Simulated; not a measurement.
# ThP (zincblende): equation of state

One table from this session's results is given with a row withheld; the runs are named, their logs left out.

Computed with an electronic-structure code (DFT HSE06, scalar-relativistic, plane waves, PAW, unless a step's input says otherwise).

### The starting structure

The structure is cubic, space group F-43m (No. 216). Conventional cell: a = 6.426 Å, b = 6.426 Å, c = 6.426 Å, α = 90.00°, β = 90.00°, γ = 90.00°. Around Th (site symmetry -43m) lie 4 P at 2.78 Å. P (site symmetry -43m) has 4 Th at 2.78 Å as nearest neighbours.

Coordinates:

```cif
data_structure
_symmetry_space_group_name_H-M 'F-43m'
_symmetry_Int_Tables_number 216
_cell_length_a 6.4263
_cell_length_b 6.4263
_cell_length_c 6.4263
_cell_angle_alpha 90.000
_cell_angle_beta 90.000
_cell_angle_gamma 90.000
_cell_volume 265.39
loop_
_atom_site_label
_atom_site_type_symbol
_atom_site_symmetry_multiplicity
_atom_site_Wyckoff_symbol
_atom_site_fract_x
_atom_site_fract_y
_atom_site_fract_z
_atom_site_occupancy
Th1 Th 4 a 0.00000 0.00000 0.00000 1
P1 P 4 d 0.25000 0.25000 0.75000 1
```

This cell comes from an earlier session at HSE06: 33.174 Å³/atom at 0.00 GPa, on a 6×6×6 mesh.

Volume factors to run: 0.980, 1.020, 0.960, 1.040.

Set-up of the first run:

Input file input.yaml:

```yaml
crystal:
  lattice:
    - [0.0, 3.1915911386, 3.1915911386]
    - [3.1915911386, 0.0, 3.1915911386]
    - [3.1915911386, 3.1915911386, 0.0]
  atoms:
    - { symbol: Th, position: [0.0, 0.0, 0.0] }
    - { symbol: P, position: [0.25, 0.25, 0.25] }
basis:
  ecutwfc: 420
  ecutrho_ratio: 4
kpoints:
  mp_grid: { grid: [6, 6, 6] }
hamiltonian:
  xc: hse06
scf:
  occupations: { method: gaussian, width: 0.05 }
output:
  forces: true
  stress: true
  eigenvalues: true
```

Among the steps run: Scaling the volume by 0.980; Volume × 1.020; At 0.960 of the relaxed volume; Volume × 1.040.

One table of the session follows, with a row left open; its other results are not shown here.

It belongs to the step «The fit». 

```
volume (Å³/atom)  energy (meV/atom)  pressure (GPa)
          31.847              13.02            3.25
          32.510                  ?               ?
          33.174               0.00            0.00
          33.837               2.97           -1.41
          34.501              11.49           -2.69
```

Q: Estimate the row for volume (Å³/atom) = 32.510 from the others.

Worked estimate for «energy (meV/atom)». A straight line through the neighbours (31.847, 13.02) and (33.174, 0.00) gives 13.02 + (0.00 − 13.02) × (32.510 − 31.847) / (33.174 − 31.847) = 6.51; a parabola fitted to 3 rows on both sides gives 3.35.

The run gave: energy (meV/atom): 3.14; pressure (GPa): 1.54. In «energy (meV/atom)» the line misses by +3.37 and the parabola by +0.21.

To keep in mind: The program warned that the SCF threshold is loose for the stress of this hybrid run. For a metal under a hybrid functional this mesh is coarse. Warnings in the runs' records: filled band counts differ across k points, stress exchange threshold loose, stress scf threshold loose.

Timing: 5 of the runs behind this (HSE06 single point; inputs of 2 atoms) took 19 s to 2 min of wall time each (median 23 s), on 4 threads (processor not recorded). The program was a development build.
